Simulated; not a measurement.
LaBi in the NiAs-type structure

Level of theory: DFT, PBE, scalar-relativistic, no spin polarisation; plane waves to 420 eV with PAW datasets, 8×8×4 k-mesh, Gaussian smearing of 0.05 eV; PAW files: the program's generated set soft_2.

```
La Bi
1.0
     4.65438    0.00000    0.00000
    -2.32719    4.03081    0.00000
     0.00000    0.00000    8.15764
La Bi
2 2
Direct
  0.00000 0.00000 0.00000
  0.00000 0.00000 0.50000
  0.33333 0.66667 0.25000
  0.66667 0.33333 0.75000
```

This is a trial structure: such lanthanide and actinide compounds mostly take the rock-salt structure.

The cell above was scaled in volume, and shape and atoms were relaxed at each volume within its symmetry. Energies are counted from the cell above.

```json
{"V (Å³/atom)": "36.16", "ΔE (meV/atom)": "17.6", "P (GPa)": "2.8"}
{"V (Å³/atom)": "36.73", "ΔE (meV/atom)": "9.0", "P (GPa)": "2.0"}
{"V (Å³/atom)": "37.50", "ΔE (meV/atom)": "2.2", "P (GPa)": "0.9"}
{"V (Å³/atom)": "38.26", "ΔE (meV/atom)": "0.0", "P (GPa)": "0.0"}
{"V (Å³/atom)": "39.03", "ΔE (meV/atom)": "2.1", "P (GPa)": "-0.9"}
{"V (Å³/atom)": "39.79", "ΔE (meV/atom)": "7.9", "P (GPa)": "-1.6"}
{"V (Å³/atom)": "40.94", "ΔE (meV/atom)": "23.2", "P (GPa)": "-2.6"}
{"V (Å³/atom)": "42.09", "ΔE (meV/atom)": "45.0", "P (GPa)": "-3.5"}
```

(1) What do the points give for the equilibrium volume, the bulk modulus and its pressure derivative (third-order Birch–Murnaghan)?

Answer:

(1) V0 = 38.26 Å³/atom, B0 = 44 GPa, B0′ = 4.2.

B0·V0 = 44.3 GPa × 38.26 Å³ = 10.58 eV/atom sets the scale: near the minimum ΔE ≈ ½ B0 V0 x², with x = V/V0 − 1, and a pressure of 0.4 GPa squeezes the volume by about 1 %. At the ends of the curve: x = −5.5 % predicts 15.9 meV/atom and the run gives 17.6; x = +10.0 % predicts 53.1 meV/atom and the run gives 45.0. Compression costs more and expansion less than the parabola says, since the crystal stiffens as it shrinks; B0′ measures that.

For elements this heavy, spin–orbit coupling would shift levels and gaps; it isn't included here. The run is a metal.

Wall time of the runs with 4 atoms in the input, where recorded: PBE fixed-volume relaxation (7 runs), 11 to 23 s each; PBE single point, 39 s. They ran on 2 threads of Arm Neoverse V1. Launch command: `dft run input.yaml --threads 2 --pin off --max-ram 2662MiB --backend cpu --events-out ev --progress --plain --runs-dir out`. The times give a sense of scale, and aren't a controlled comparison. The hosts were shared, so the times are rough. The program was a development build.
